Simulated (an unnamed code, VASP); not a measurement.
One calculation of MgZn3O4, two programs

File INCAR:

```
SYSTEM = MgZn3O4
PREC = Accurate
ENCUT = 600
EDIFF = 1E-6
ISMEAR = 0
SIGMA = 0.02
LREAL = .FALSE.
LASPH = .TRUE.
NELM = 80
ALGO = Normal
ISIF = 3
LWAVE = .FALSE.
LCHARG = .FALSE.
GGA = PE
IBRION = 2
NSW = 100
EDIFFG = -0.01
```

KPOINTS

```
Automatic mesh
0
G
  6 6 6
  0 0 0
```

File POSCAR:

```
MgZn3O4
1.0
    4.5982569100      0.0000000000      0.0000000000
    0.0000000000      4.5982569100      0.0000000000
    0.0000000000      0.0000000000      4.5982569100
Mg Zn O
1 3 4
Direct
    0.5000000000      0.5000000000      0.5000000000
    0.5000000000      0.0000000000      0.0000000000
    0.0000000000      0.0000000000      0.5000000000
    0.0000000000      0.5000000000      0.0000000000
    0.2500000000      0.7500000000      0.2500000000
    0.2500000000      0.2500000000      0.7500000000
    0.7500000000      0.7500000000      0.7500000000
    0.7500000000      0.2500000000      0.2500000000
```

Input for the unnamed code:

```yaml
crystal:
  lattice:
    - [4.59825691, 0.0, 0.0]
    - [0.0, 4.59825691, 0.0]
    - [0.0, 0.0, 4.59825691]
  atoms:
    - { symbol: Mg, position: [0.5, 0.5, 0.5] }
    - { symbol: Zn, position: [0.5, 0.0, 0.0] }
    - { symbol: Zn, position: [0.0, 0.0, 0.5] }
    - { symbol: Zn, position: [0.0, 0.5, 0.0] }
    - { symbol: O, position: [0.25, 0.75, 0.25] }
    - { symbol: O, position: [0.25, 0.25, 0.75] }
    - { symbol: O, position: [0.75, 0.75, 0.75] }
    - { symbol: O, position: [0.75, 0.25, 0.25] }
basis:
  ecutwfc: 420
kpoints:
  mp_grid: { grid: [6, 6, 6] }
hamiltonian:
  xc: pbe
scf:
  occupations: { method: gaussian, width: 0.02 }
output:
  forces: true
  stress: true
  eigenvalues: true
relax:
  adjacent_minimum: "off"
  f_tol: 0.01
  max_steps: 80
  cell: { stress_tol: 0.05 }
```

Alike in both runs: task relaxation of cell and atoms; functional PBE; k mesh 6 × 6 × 6; occupations gaussian, width 0.02 eV; no spin polarisation.

|  | VASP | unnamed code |
| --- | --- | --- |
| version | VASP 6.6.1 | unnamed code |
| potentials or method | VASP PAW PBE potentials, release 64 (Mg, Zn, O) | scalar-relativistic, plane waves, PAW |
| plane-wave cutoff (eV) | 600 | 420 |
| valence electrons in the cell | 62 | 70 |

```csv
,VASP,unnamed code,unnamed code less VASP
"gap on the k mesh at the Fermi level, each at its own relaxed structure (eV)",1.27,1.29,+0.017
relaxed volume (Å³/atom),12.32,12.27,-0.050
relaxed cell length with the largest relative difference (Å),4.619,4.613,-0.0062
energy change over the relaxation (meV/atom),-2,-1,+0.8
```

The two sets of potentials don't hold the same shells in valence.

PBE gaps usually lie below the measured ones, often by a third to a half.

Time and hardware:

- unnamed code: 69 s of wall time on 1 thread of an Intel Xeon at 2.5 GHz (Skylake/Cascade Lake), started by `dft run input.yaml --threads 1 --pin off --max-ram 2560MiB --backend cpu --events-out ev --progress --plain --runs-dir out`.

Each time is that of a single run on a shared host, so it is rough. The unnamed code's time covers its whole relaxation, of 4 steps. The unnamed code was a development build.
